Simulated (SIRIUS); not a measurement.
A run of SIRIUS 7.10.0 is set up as follows.

File sirius.json:

```json
{
  "control": {
    "processing_unit": "cpu",
    "verbosity": 2,
    "num_bands_to_print": 26,
    "print_forces": true,
    "print_stress": true
  },
  "parameters": {
    "electronic_structure_method": "pseudopotential",
    "xc_functionals": ["XC_GGA_X_WC", "XC_GGA_C_PBE"],
    "gk_cutoff": 9.2,
    "pw_cutoff": 18.4,
    "ngridk": [7, 7, 7],
    "shiftk": [0, 0, 0],
    "smearing": "fermi_dirac",
    "smearing_width": 0.0018374661,
    "num_bands": 26,
    "num_mag_dims": 0,
    "num_dft_iter": 100,
    "energy_tol": 1e-08,
    "density_tol": 1e-06
  },
  "iterative_solver": {
    "type": "davidson",
    "min_tolerance": 1e-09,
    "tolerance_scale": [0.1, 0.25]
  },
  "mixer": {
    "type": "anderson",
    "beta": 0.7,
    "max_history": 8
  },
  "settings": {
    "tol_ne": 1e-10,
    "pseudo_grid_cutoff": 6.5
  },
  "unit_cell": {
    "lattice_vectors": [
      [1.0, 0.0, 0.0],
      [0.0, 1.0, 0.0],
      [0.0, 0.0, 1.0]
    ],
    "lattice_vectors_scale": 6.7258948546,
    "atom_coordinate_units": "lattice",
    "atom_types": ["Pt", "Te"],
    "atom_files": {
      "Te": "Te.json",
      "Pt": "Pt.json"
    },
    "atoms": {
      "Pt": [
        [0.0, 0.0, 0.0]
      ],
      "Te": [
        [0.5, 0.5, 0.5]
      ]
    }
  }
}
```

Potentials or basis: PseudoDojo 0.4.1 PBE standard (scalar relativistic).

Run with:

```console
$ upf_to_json Te.upf
$ upf_to_json Pt.upf
$ OMP_NUM_THREADS=1 sirius.scf --input=sirius.json --output=out.json --task=0
```

Question: What does it give for the band gap on the k mesh?

Answer: None (metal or under the smearing width).

Question: What does it give for the pressure?

Answer: -13.7 GPa.

Caveat: the potentials were made for another functional, which shifts forces and pressure. The run has no spin-orbit coupling, so splittings on Pt, Te are missing.

Timing: the WC single point behind this (2 atoms in its input) took 52 s of wall time on one thread of Arm Neoverse V2. The host was shared with other jobs.
